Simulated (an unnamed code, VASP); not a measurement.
## MgSe: VASP beside the unnamed code

```
CELL_PARAMETERS angstrom
0.00000 2.64816 2.79163
2.64816 0.00000 2.79163
2.64816 2.64816 0.00000
ATOMIC_POSITIONS crystal
Mg 0.00000 0.00000 0.00000
Se 0.50000 0.50000 0.50000
```

Change from the starting cell: epitaxial_xy strain -3.2%.

Alike in both runs: task single point; functional HSE06; k mesh 6 × 6 × 6; no spin polarisation.

|  | VASP | unnamed code |
| --- | --- | --- |
| version | VASP 6.6.1 | unnamed code |
| potentials or method | VASP PAW PBE potentials, release 64 (Mg, Se) | plane waves, PAW |
| plane-wave cutoff (eV) | 520 | 420 |
| occupations | gaussian, width 0.01 eV | fixed |
| valence electrons in the cell | 8 | 26 |

```csv
,VASP,unnamed code,unnamed code less VASP
gap on the k mesh at the Fermi level (eV),2.47,2.50,+0.031
pressure (GPa),3.1,3.4,+0.34
largest component of the traceless stress (GPa),3.60,3.65,+0.051
```

The two sets of potentials don't hold the same shells in valence. The unnamed code warned: «stress_exchange_threshold_loose».

Caveats: the PAW data sets were made with another functional, which shifts forces and pressure a little (VASP). A k mesh can miss the band edges.
